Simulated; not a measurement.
A relaxed cell of Al₅As is given with its symmetry left out. The cell was found from a proposed guess, not taken from experiment.

Level of theory: DFT PBE, scalar-relativistic, plane waves, PAW. Cutoff 420 eV, Γ-centred mesh, Gaussian smearing, no spin polarisation.

```
CELL_PARAMETERS angstrom
3.99703 0.00000 0.00000
0.00000 4.03444 0.00000
0.00000 0.00000 14.36952
ATOMIC_POSITIONS crystal
Al 0.00000 0.50000 0.31787
Al 0.50000 0.00000 0.11160
Al 0.50000 0.00000 0.86487
Al 0.00000 0.50000 0.88268
Al 0.00000 0.00000 0.44518
Al 0.50000 0.00000 0.59010
Al 0.50000 0.50000 0.45632
Al 0.00000 0.50000 0.59473
Al 0.00000 0.00000 0.73006
Al 0.50000 0.50000 0.73929
As 0.50000 0.50000 0.21061
As 0.00000 0.00000 0.00271
```

Energies over the elements count from the elements' standard structures at the same level, with no fitted energy shifts.

Problem. What space group does it have?

Solution. Pmm2 (No. 25). Conventional cell: a = 3.997 Å, b = 4.034 Å, c = 14.370 Å. Al on its first site has 2 As at 2.52 Å and 4 Al at 2.72–2.82 Å; around Al on its second site lie 4 As at 2.47–2.54 Å; around Al on its third site lie 8 Al at 2.71–2.85 Å and 2 As at 2.81 Å; As on its first site is surrounded by 4 Al at 2.47–2.52 Å; 8 more sites not described.

Problem. How far does it lie from the elements in energy?

Solution. −0.02 eV/atom. The formation energy is too near zero to say whether this cell lies below the elements.

Problem. Is it a metal?

Solution. Yes, bands cross the Fermi level on the 8×8×4 mesh.

The last run used an 8×8×4 mesh (in the run's order of axes) for its 12-atom cell and Gaussian smearing of 0.10 eV. The k mesh leaves some 4 meV/atom of noise in the energy of each metallic cell. The reference form of As is held partly by dispersion forces, which this level lacks. A later test with randomly moved atoms came back to the same energy, though modes that don't fit the test's cell weren't probed.

Of two of the runs behind this (PBE cell relaxation; inputs of 12 atoms), the shorter took 3.8 min of wall time and the longer 16 min, on one thread of Intel Xeon at 2.5 GHz (Skylake/Cascade Lake). Launch command: `dft run input.yaml --threads 1 --pin off --max-ram 2560MiB --backend cpu --events-out ev --progress --plain --runs-dir out`. The hosts were shared, so the times are rough. The program was a development build.
